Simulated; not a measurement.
An input:

```yaml
crystal:
  lattice:
    - [2.7857694345, 0.0, 0.0]
    - [0.0, 2.7857694345, 0.0]
    - [0.0, 0.0, 2.7857694345]
  atoms:
    - { symbol: Zr, position: [0.0, 0.0, 0.0] }
hamiltonian:
  xc: pbesol
  pseudopotentials:
    kind: paw
    paw:
      Zr: "pseudopotentials/Zr.paw"
basis:
  ecutwfc: 420
  fft_grid_basis: typed
kpoints:
  mp_grid: { grid: [12, 12, 12], shift: [0, 0, 0] }
magnetization:
  spin_polarized: false
scf:
  occupations: { method: fermi_dirac, width: 0.1 }
  lower_state_search: "off"
output:
  stress: true
  write_density: true
  write_potential: true
  elf: true
  volumetric_format: npy
```

and its output:

```
Warning: the record states the generating functional pbe (its physics header spells it `PBE`), which answers neither for hamiltonian.xc's functional nor for the pbesol family's — results may be inconsistent (PPs are generated against a specific XC)
Engine: dft, aarch64-unknown-linux-gnu
Pseudopotentials: kind: paw
Pseudopotential: Zr, paw, valence charge 12, recommended cutoff 420 eV (normal) 
Functional definition: PBEsol
  exchange = pbesol_x
  correlation = pbesol_c
Crystal: 1 atoms, lattice volume = 21.619 Å³
Basis set: ecut = 420 eV, 437 PW (Γ)
Bands: 10, of which v1, the nominal top of the filled ones, is band 6 counted from 1 (5 counted from 0)
Symmetry: 48 space group operations
Space group: Pm-3m (ITA 221), of the structure as read, at distance tolerance 2.8e-5 Å
k-points: 84 of 1728
Non-local potential: Zr, projectors of the file, l = 0: 3, l = 1: 2, l = 2: 2, l = 3: 2
PAW form: soft (Blöchl's): semilocal exchange-correlation on the pseudo side does not see the compensation charge
PAW frozen core: Zr, regenerated for the run's functional, and the local potential with it (the file was generated under x = pbe(κ = 0.804, μ = 0.2195149727645171), c = pbe(β = 0.06672455060314922))
PAW one-centre angular grid: Zr, 590 points (default); XC on 64 Gauss nodes
Initial density: superposition of atomic densities (neutral atoms: chi_scale 0, normalization atom), corrected by the library's trained network
Initial wavefunctions: pseudopotential atomic-orbital guess
Functional: x = pbesol(κ = 0.804, μ = 0.12345679012345678), c = pbesol(β = 0.046)
SCF iter   1: F=—  HF=-4127.739954 eV  |F-HF|=—  |Δ(HF+E_count)|=         —  Δρ=5.01e-3  dr2=7.61e-3  ethr=1.77e-3  ⟨swp⟩=5.0  Hψ=4703  notcnv=0
SCF iter   2: F=—  HF=-4127.738410 eV  |F-HF|=—  |Δ(HF+E_count)|=   1.54e-3  Δρ=3.14e-3  dr2=3.07e-3  ethr=6.34e-5  ⟨swp⟩=1.0  Hψ=1512  notcnv=0
SCF iter   3: F=—  HF=-4127.737440 eV  |F-HF|=—  |Δ(HF+E_count)|=   9.70e-4  Δρ=2.35e-4  dr2=7.74e-6  ethr=2.56e-5  ⟨swp⟩=2.0  Hψ=1014  notcnv=0
SCF iter   4: F=—  HF=-4127.737443 eV  |F-HF|=—  |Δ(HF+E_count)|=   2.81e-6  Δρ=3.75e-5  dr2=2.45e-7  ethr=6.45e-8  ⟨swp⟩=2.7  Hψ=1264  notcnv=0
iter 5 did not close the SCF: its close was put off for the readings that it lacked (scf_convergence_deferred on its scf_iter line)
SCF iter   5: F=-4127.737443 eV  HF=-4127.737443 eV  |F-HF|=1.46e-11  |Δ(HF+E_count)|=   6.72e-8  Δρ=5.51e-6  dr2=1.66e-9  ethr=2.04e-9  ⟨swp⟩=2.8  Hψ=1340  notcnv=0
SCF iter   6: F=-4127.737443 eV  HF=-4127.737443 eV  |F-HF|=1.70e-10  |Δ(HF+E_count)|=  1.84e-10  Δρ=1.12e-6  dr2=2.13e-10  ethr=1.38e-11  ⟨swp⟩=4.2  Hψ=4112  notcnv=0
SCF 1 converged in 6 iterations: F = -4127.737443 eV  dr2 = 2.13e-10
SCF converged after 6 iterations
Free energy (F): -4127.737443 eV
Harris-Foulkes:  -4127.737443 eV  (|F-HF|=1.70e-10)
Internal energy: -4127.683257 eV  (E = F + TS)
E sigma→0 (E₀):  -4127.710350 eV
Entropy (-TS):   -0.054185 eV (-54.185 meV/atom)
Fermi energy:    14.779058 eV
--- Per-component energies (eV) ---
  E_band       = -83.107124
  E_kinetic    = 336.881235
  E_local      = -631.762946  (includes V_loc(G=0)·N_el)
  E_nonlocal   = 84.470584
  E_hartree    = 200.734315
  E_xc         = -161.162648
  E_vxc        = -191.365276  (∫ρ·V_xc dr)
  E_paw        = -2901.057974  (= ΣΔE_a)
  E_vpaw       = -82.799744  (= ΣTr[D̂ρ^β])
  E_aug_tail   = 0.000024  (compensation charges beyond the density's cutoff)
  E_ewald      = -1055.951568
  E_core_change = 0.165720  (= ΣΔE_core)
  E_smearing   = -0.054185  (= −TS)
  E_closure    = -0.000000  (closes the sum)
  Σ components = -4127.737443   (vs F -4127.737443, Δ=0.00e0)
--- Stress (GPa, compression-positive) ---
        7.249065      -0.000000       0.000000
       -0.000000       7.249065       0.000000
        0.000000       0.000000       7.249065
  P = ⅓ Tr σ = 7.2491 GPa (72.491 kbar)
--- Band table (eV; the first three rows and the last of 84) ---
  k-point 0: bands = ["-33.6604", "-10.8366", "-10.8366", "-10.8366", "9.5413", "12.7194", "12.7194", "21.2060", "21.2060", "21.2060"]
  k-point 1: bands = ["-33.6452", "-10.9672", "-10.8255", "-10.8255", "9.7418", "12.7771", "12.9529", "20.8221", "20.8221", "21.2313"]
  k-point 2: bands = ["-33.6032", "-11.3125", "-10.7952", "-10.7952", "10.2694", "12.9399", "13.6251", "19.9487", "19.9487", "21.3012"]
  k-point 83: bands = ["-32.9859", "-12.0677", "-12.0677", "-12.0677", "12.8048", "12.8048", "12.8048", "21.2857", "23.8628", "23.8628"]
```

Timing: the PBEsol equation of state behind this took 1.6 s of wall time on 2 threads of Arm Neoverse V1. The host was shared, and the program was a development build.
